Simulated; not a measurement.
Method: DFT PBE, scalar-relativistic, plane waves, PAW. Settings: cutoff 420 eV, Γ-centred meshes spaced at most about 0.3 Å⁻¹, and about 0.25 Å⁻¹ or finer for metals (2π included), Gaussian smearing. No spin polarisation.

These are static total energies at zero pressure.

Two forms of MgTeSe₃ were relaxed alike.

A.

```cif
data_structure
_symmetry_space_group_name_H-M 'P-6m2'
_symmetry_Int_Tables_number 187
_cell_length_a 4.5451
_cell_length_b 4.5451
_cell_length_c 9.1347
_cell_angle_alpha 90.000
_cell_angle_beta 90.000
_cell_angle_gamma 120.000
_cell_volume 163.42
loop_
_atom_site_label
_atom_site_type_symbol
_atom_site_symmetry_multiplicity
_atom_site_Wyckoff_symbol
_atom_site_fract_x
_atom_site_fract_y
_atom_site_fract_z
_atom_site_occupancy
Mg1 Mg 1 a 0.00000 0.00000 0.00000 1
Te1 Te 1 f 0.66667 0.33333 0.50000 1
Se1 Se 2 h 0.33333 0.66667 0.86398 1
Se2 Se 1 b 0.00000 0.00000 0.50000 1
```

B.

```cif
data_structure
_symmetry_space_group_name_H-M 'Pm-3m'
_symmetry_Int_Tables_number 221
_cell_length_a 5.0234
_cell_length_b 5.0234
_cell_length_c 5.0234
_cell_angle_alpha 90.000
_cell_angle_beta 90.000
_cell_angle_gamma 90.000
_cell_volume 126.76
loop_
_atom_site_label
_atom_site_type_symbol
_atom_site_symmetry_multiplicity
_atom_site_Wyckoff_symbol
_atom_site_fract_x
_atom_site_fract_y
_atom_site_fract_z
_atom_site_occupancy
Mg1 Mg 1 b 0.50000 0.50000 0.50000 1
Te1 Te 1 a 0.00000 0.00000 0.00000 1
Se1 Se 3 c 0.00000 0.50000 0.50000 1
```

**Question.** Which form is favoured at zero pressure, and by what margin per atom?

**Answer.** A is lower, by 242 meV/atom. A has space group P-6m2 (No. 187), 32.7 Å³/atom and no gap on its mesh; B has the cubic perovskite type, space group Pm-3m (No. 221), 25.4 Å³/atom and no gap. Counting Se atoms around Mg and Te (those within 1.25 times the shortest such distance or 1.15 times the sum of covalent radii, 1.27 where that leaves under three; the shortest distance is added where it exceeds 1.18 times the sum of covalent radii), A has Mg 6, Te 3 and B has Mg 6, Te 12 from 3.6 Å. A holds Se–Se pairs (shortest 2.48 Å); in B the shortest Se–Se distance is 3.55 Å. In A, Mg has 6 Se at 2.90 Å; around Te lie 3 Se at 2.62 Å; around Se on a site of symmetry 3m lie 1 Se at 2.48 Å and 3 Mg at 2.90 Å; 1 more site not described. In B, around Mg lie 6 Se at 2.51 Å; Te is surrounded by 12 Se at 3.55 Å; Se has 2 Mg at 2.51 Å, 4 Te at 3.55 Å and 8 Se at 3.55 Å. Both come from invented guesses. The lowest form computed isn't among them: it has space group P4mm (No. 99), 36.1 Å³/atom and lies 155 meV/atom below the best shown.

No dispersion correction is applied, so the spacing and binding between layers, chains or molecules are poorly described (P-6m2), and this can change margins and order among such cells. Spin–orbit coupling, which can matter for Te, is left out. The zero gap of Pm-3m may come from the functional, which often closes small gaps. Cells relaxed within their symmetry can be saddle points. Some types were kept out of the candidates beforehand, so the set may lack a known form.
